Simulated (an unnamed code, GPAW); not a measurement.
AgF: GLLB-SC, run from Python

These are simulated results from GPAW 26.7.0, not measurements. The cell was built from a prototype and was relaxed with r2SCAN in plane waves (unnamed code). Not every such cell is a known phase. All runs are without spin polarisation.

Space group F-43m (No. 216), cubic; a = 5.348 Å in the conventional setting, 19.12 Å³ an atom. Around Ag lie 4 F at 2.32 Å; around F lie 4 Ag at 2.32 Å.

GLLB-SC is a model potential. Its fundamental gap is the Kohn-Sham gap plus a derivative discontinuity, which the script evaluates at the band edges among the listed k points. Its total energy isn't variational and serves nothing here.

run.py reads:

```python
import json
from ase import Atoms
from gpaw import GPAW, PW, FermiDirac

atoms = Atoms(['Ag', 'F'],
              cell=[[0.0, 2.674181, 2.674181], [2.674181, 0.0, 2.674181], [2.674181, 2.674181, -0.0]],
              scaled_positions=[[-0.0, 0.0, 0.0], [0.25, 0.25, 0.25]],
              pbc=True)
calc = GPAW(mode=PW(400), xc='GLLBSC', kpts={'size': (6, 6, 6), 'gamma': True},
            occupations=FermiDirac(0.02), maxiter=100, legacy_gpaw=True, txt='gpaw.txt')
atoms.calc = calc
res = {'energy': atoms.get_potential_energy(force_consistent=True)}
res['electrons'] = calc.get_number_of_electrons()
res['k'] = calc.get_ibz_k_points().tolist()
res['levels'] = [calc.get_eigenvalues(kpt=i).tolist() for i in range(len(res['k']))]
points = [[0.0, 0.0, 0.0], [-0.5, -0.5, 0.0], [-0.375, -0.375, 0.25], [-0.375, 0.0, 0.375], [0.0, 0.0, 0.5], [-0.5, -0.25, 0.25]]
bands = calc.fixed_density(kpts=points, symmetry='off', nbands=round(res['electrons']) // 2 + 6, convergence={'bands': -2}, txt='bands.txt')
res['points'] = [bands.get_eigenvalues(kpt=i).tolist() for i in range(len(points))]
homo, lumo = bands.get_homo_lumo()
potential = calc.hamiltonian.xc.response.calculate_discontinuity_potential(homo, lumo)
res['discontinuity'] = bands.hamiltonian.xc.response.calculate_discontinuity(potential)
json.dump(res, open('results.json', 'w'))
print('free energy (eV):', round(res['energy'], 5))
```

Command: `python run.py`.

The log gpaw.txt, trimmed of paths, versions and times, then the last line on the terminal. An iter line gives the energy in eV and the logarithms of the changes of orbitals (plane waves alone) and density (c: converged):

```
___ ___ ___ _ _ _
 |   |   |_  | | | |

 | | | | | . | | | |

 |__ |  _|___|_____|  26.7.0
 |___|_|

Input parameters:
  kpts: {gamma: True,
         size: (6, 6, 6)}
  maxiter: 100
  mode: {ecut: 400.0,
         name: pw}
  occupations: {fixmagmom: False,
                name: fermi-dirac,
                width: 0.02}
  xc: GLLBSC

System changes: positions, numbers, cell, pbc, initial_charges, initial_magmoms

Initialize ...

species:
  Ag:
    name:    Silver
    Z:       47.0
    valence: 17
    core:    30
    charge:  0.0  # [|e|]
    compensation charges:
      type: gauss
      rc: 0.40  # [Å]
      lmax: 2
    cutoffs:
      filter: 2.35  # [Å]
      core: 2.19  # [Å]
    projectors
    | kind |    occ | energy [eV] | rcut [Å] |

    |------|--------|-------------|----------|

    |   5s |  1.000 |      -6.187 |    1.286 |

    |   4p |  6.000 |     -60.965 |    1.328 |

    |   5p |  0.000 |      -1.933 |    1.328 |

    |   4d | 10.000 |      -9.899 |    1.180 |

    |    s |        |      21.024 |    1.286 |

    |    d |        |      17.313 |    1.180 |

    Using partial waves for Ag as LCAO basis

  F:
    name:    Fluorine
    Z:       9.0
    valence: 7
    core:    2
    charge:  0.0  # [|e|]
    compensation charges:
      type: gauss
      rc: 0.20  # [Å]
      lmax: 2
    cutoffs:
      filter: 1.14  # [Å]
      core: 0.74  # [Å]
    projectors
    | kind |    occ | energy [eV] | rcut [Å] |

    |------|--------|-------------|----------|

    |   2s |  2.000 |     -36.122 |    0.635 |

    |   2p |  5.000 |     -16.598 |    0.635 |

    |    s |        |      -8.911 |    0.635 |

    |    p |        |      10.613 |    0.635 |

    |    d |        |       0.000 |    0.635 |

    Using partial waves for F as LCAO basis

Reference energy: -147234.154433  # eV

Spin-paired calculation

Convergence criteria:
 Maximum [total energy] change in last 3 cyles: 0.0005 eV / valence electron
 Maximum integral of absolute [dens]ity change: 0.0001 electrons / valence electron
 Maximum integral of absolute [eigenst]ate change: 4e-08 eV^2 / valence electron
 Maximum number of scf [iter]ations: 100
 (Square brackets indicate name in SCF output, whereas a 'c' in
 the SCF output indicates the quantity has converged.)

Symmetries present (total): 24

  ( 1  0  0)  ( 1  0  0)  ( 1  0 -1)  ( 1  0 -1)  ( 1 -1  0)  ( 1 -1  0)
  ( 0  1  0)  ( 0  0  1)  ( 0  1 -1)  ( 0  0 -1)  ( 0 -1  1)  ( 0 -1  0)
  ( 0  0  1)  ( 0  1  0)  ( 0  0 -1)  ( 0  1 -1)  ( 0 -1  0)  ( 0 -1  1)

  ( 0  1  0)  ( 0  1  0)  ( 0  1 -1)  ( 0  1 -1)  ( 0  0  1)  ( 0  0  1)
  ( 1  0  0)  ( 0  0  1)  ( 1  0 -1)  ( 0  0 -1)  ( 1  0  0)  ( 0  1  0)
  ( 0  0  1)  ( 1  0  0)  ( 0  0 -1)  ( 1  0 -1)  ( 0  1  0)  ( 1  0  0)

  ( 0  0 -1)  ( 0  0 -1)  ( 0 -1  1)  ( 0 -1  1)  ( 0 -1  0)  ( 0 -1  0)
  ( 1  0 -1)  ( 0  1 -1)  ( 1 -1  0)  ( 0 -1  0)  ( 1 -1  0)  ( 0 -1  1)
  ( 0  1 -1)  ( 1  0 -1)  ( 0 -1  0)  ( 1 -1  0)  ( 0 -1  1)  ( 1 -1  0)

  (-1  1  0)  (-1  1  0)  (-1  0  1)  (-1  0  1)  (-1  0  0)  (-1  0  0)
  (-1  0  1)  (-1  0  0)  (-1  1  0)  (-1  0  0)  (-1  1  0)  (-1  0  1)
  (-1  0  0)  (-1  0  1)  (-1  0  0)  (-1  1  0)  (-1  0  1)  (-1  1  0)

216 k-points: 6 x 6 x 6 Monkhorst-Pack grid + [1/12,1/12,1/12]
16 k-points in the irreducible part of the Brillouin zone
       k-points in crystal coordinates                weights
   0:     0.00000000    0.00000000    0.00000000          1/216
   1:     0.16666667    0.16666667    0.00000000          6/216
   2:     0.16666667    0.16666667    0.16666667          8/216
   3:     0.33333333    0.16666667    0.16666667         12/216
   4:     0.33333333    0.33333333   -0.33333333         12/216
   5:     0.33333333    0.33333333    0.00000000          6/216
   6:     0.33333333    0.33333333    0.16666667         24/216
   7:     0.33333333    0.33333333    0.33333333          8/216
   8:     0.50000000    0.33333333   -0.33333333         24/216
   9:     0.50000000    0.33333333   -0.16666667         12/216
          ...
  15:     0.50000000    0.50000000    0.50000000          4/216

Wave functions: Plane wave expansion
  Cutoff energy: 400.000 eV
  Number of coefficients (min, max): 682, 725
  Pulay-stress correction: 0.000000 eV/Ang^3 (de/decut=0.000000)
  Using FFTW library
  ScaLapack parameters: grid=1x1, blocksize=None
  Wavefunction extrapolation:
    Improved wavefunction reuse through dual PAW basis

Occupation numbers: Fermi-Dirac:
  width: 0.0200  # eV

Eigensolver
   Davidson(niter=2)

Densities:
  Coarse grid: 18*18*18 grid
  Fine grid: 36*36*36 grid
  Total Charge: 0.000000

Density mixing:
  Method: separate
  Backend: msr1
  Linear mixing parameter: 0.05
  old densities: 10
  Width of damping distribution: 1.1
  Damping of long wavelength oscillations: 20

Hamiltonian:
  XC and Coulomb potentials evaluated on a 36*36*36 grid
  Using the GLLBSC Exchange-Correlation functional
  External potential:
    NoExternalPotential

XC parameters: GLLBSC functional being used consists of
  -----------------------------------------------------------------------
  | Weight | Module     | Description                                   |

  -----------------------------------------------------------------------
  |  1.000 | SCREENING  | GGA_X_PBE_SOL with 2 nearest neighbor stencil |

  |  1.000 | RESPONSE   | eps=0.0500 eV                                 |

  |  1.000 | XC         | GGA_C_PBE_SOL with 2 nearest neighbor stencil |

  -----------------------------------------------------------------------

Total number of cores used: 1

Number of atoms: 2
Number of atomic orbitals: 16
Number of bands in calculation: 16
Number of valence electrons: 24
Bands to converge: occupied

... initialized

Initializing position-dependent things.

Density initialized from atomic densities
Creating initial wave functions:
  16 bands from LCAO basis set
Positions:
   0 Ag     0.000000    0.000000    0.000000    ( 0.0000,  0.0000,  0.0000)
   1 F      1.337090    1.337090    1.337090    ( 0.0000,  0.0000,  0.0000)

Unit cell:
           periodic     x           y           z      points  spacing
  1. axis:    yes    0.000000    2.674181    2.674181    18     0.1715
  2. axis:    yes    2.674181    0.000000    2.674181    18     0.1715
  3. axis:    yes    2.674181    2.674181   -0.000000    18     0.1715

  Lengths:   3.781863   3.781863   3.781863
  Angles:   60.000000  60.000000  60.000000

Effective grid spacing dv^(1/3) = 0.1872

iter:   1    -8.505824
iter:   2    -5.970446   -1.19  -1.30
iter:   3    -6.336138   -1.97  -1.43
iter:   4    -5.169500   -1.65  -1.45
iter:   5    -5.419999   -2.82  -1.87
iter:   6    -5.121825   -2.13  -1.88
iter:   7    -5.403037   -2.48  -1.89
iter:   8    -5.345917   -3.38  -2.26
iter:   9    -5.386966   -4.02  -2.84
iter:  10    -5.390901   -4.57  -2.76
iter:  11    -5.394564c  -5.61  -2.93
iter:  12    -5.372626   -4.77  -2.92
iter:  13    -5.373634   -6.08  -3.88
iter:  14    -5.373969c  -6.32  -4.19c
iter:  15    -5.374118c  -7.24  -4.11c
iter:  16    -5.374202c  -7.94c -4.06c

Converged after 16 iterations.

Energy contributions relative to reference atoms: (reference = -147234.154433)

Kinetic:        +14.270535
Potential:      -11.461042
External:        +0.000000
XC:              -8.344434
Entropy (-ST):   -0.000000
Local:           +0.160739
SIC:             +0.000000
--------------------------
Free energy:     -5.374202
Extrapolated:    -5.374202

GLLBSC response reference energy: -2.09834 eV (from HOMO)

Showing only first 2 kpts
 Kpt  Band  Eigenvalues  Occupancy
  0    10     -2.09862    2.00000
  0    11     -2.09862    2.00000
  0    12     -0.86938    0.00000
  0    13     12.13427    0.00000

  1    10     -2.23267    2.00000
  1    11     -2.23257    2.00000
  1    12      0.06193    0.00000
  1    13     10.59983    0.00000

Fermi level: -1.30245

Gap: 1.229 eV
Transition (v -> c):
  (s=0, k=0, n=11, [0.00, 0.00, 0.00]) -> (s=0, k=0, n=12, [0.00, 0.00, 0.00])
No difference between direct/indirect transitions

free energy (eV): -5.3742
```

The gap in the log is over the mesh alone; results.json adds the listed points. GLLB-SC gives a gap of 2.01 eV (1.229 eV Kohn-Sham over the listed points plus 0.779 eV discontinuity). On the same cell, plane-wave PBE (unnamed code, 8×8×8 k points and the special points) gives a gap of 0.07 eV and r2SCAN a gap of 0.41 eV; on shared hosts these took about 2.5 and 6.2 core-seconds on the 2-atom cell. Semilocal gaps usually lie below measured ones.

The runs are scalar-relativistic, without spin-orbit coupling.
